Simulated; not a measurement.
Theory: DFT PBE, scalar-relativistic, plane waves, PAW. All cells share a 420 eV cutoff and Γ-centred k meshes spaced at most about 0.3 Å⁻¹ (2π included). No spin polarisation in the final relaxations.

These are static total energies at zero pressure.

Two forms of Mg3CdS4 were relaxed alike.

A.

```
Mg Cd S
1.0
     3.75228    0.00000    0.00000
     0.00000    3.75228    0.00000
     0.00000    0.00000   10.63238
Mg Cd S
3 1 4
Direct
  0.00000 0.00000 0.75439
  0.50000 0.50000 0.00000
  0.00000 0.00000 0.24561
  0.50000 0.50000 0.50000
  0.00000 0.00000 0.00000
  0.50000 0.50000 0.24316
  0.00000 0.00000 0.50000
  0.50000 0.50000 0.75684
```

B.

```
Mg Cd S
1.0
     4.07694    0.00000    0.00000
     0.00000    4.07694    0.00000
     0.00000    0.00000   11.45996
Mg Cd S
3 1 4
Direct
  0.00000 0.00000 0.00000
  0.50000 0.50000 0.24442
  0.50000 0.50000 0.75558
  0.00000 0.00000 0.50000
  0.50000 0.00000 0.36547
  0.00000 0.50000 0.63453
  0.50000 0.00000 0.87780
  0.00000 0.50000 0.12220
```

**Question.** Which form is favoured at zero pressure, and by what margin per atom?

**Answer.** B is lower, by 39 meV/atom. A has Mg and Cd ordered on rock salt sites, space group P4/mmm (No. 123), 18.7 Å³/atom and a gap of 1.05 eV on its mesh; B has Mg and Cd ordered on zinc blende sites, space group P-4m2 (No. 115), 23.8 Å³/atom and a gap of 2.53 eV. Counting S atoms around Cd and Mg (those within 1.25 times the shortest such distance or 1.15 times the sum of covalent radii), A has Mg 6, Cd 6 and B has Mg 4, Cd 4. The lower one is the more open, so pressure narrows the difference. In A, Mg on a site of symmetry 4mm has 6 S at 2.61–2.70 Å; Cd is surrounded by 6 S at 2.65–2.73 Å; S on a site of symmetry 4/mmm is surrounded by 6 Mg at 2.61–2.65 Å; 3 more sites not described. In B, Mg on a site of symmetry -4m2 has 4 S at 2.47 Å; Cd has 4 S at 2.56 Å; around S on its first site lie 2 Mg at 2.47 Å and 2 Cd at 2.56 Å; 2 more sites not described. Both come from invented guesses.

Kohn–Sham gaps at this level usually fall short of measured ones. With atoms moved at random, P4/mmm came back. Other cells relaxed within their symmetry can be saddle points.

Of the two orderings, the tetrahedral one is preferred even though the composition is rich in Mg and MgS itself crystallises as rock salt. The likely reason is Cd: its more covalent bonding with S favours fourfold coordination, while the more ionic Mg–S bonding discriminates less sharply between the two environments. The shorter Mg–S and Cd–S contacts in B fit the usual picture of fewer but individually stronger bonds. PBE tends to favour open structures over dense ones, so part of the 39 meV/atom may come from the functional.

The smaller gap of the octahedral form probably also reflects Cd. In rock salt surroundings, inversion symmetry suppresses mixing of S 3p with Cd 4d at the zone centre but allows it elsewhere, which pushes the valence-band top upwards there.

The comparison supports a preference between these two ordered arrangements, but does not show that either resists separation into MgS and CdS.

Time and hardware: of two of the runs behind this (PBE cell relaxation; inputs of 8 atoms), the shorter took 1.7 min of wall time and the longer 2.7 min, on one thread of Intel Xeon at 2.5 GHz (Skylake/Cascade Lake). Launch command: `dft run input.yaml --threads 1 --pin off --max-ram 2560MiB --backend cpu --events-out ev --progress --plain --runs-dir out`. The hosts were shared, so the times are rough. The program was a development build.
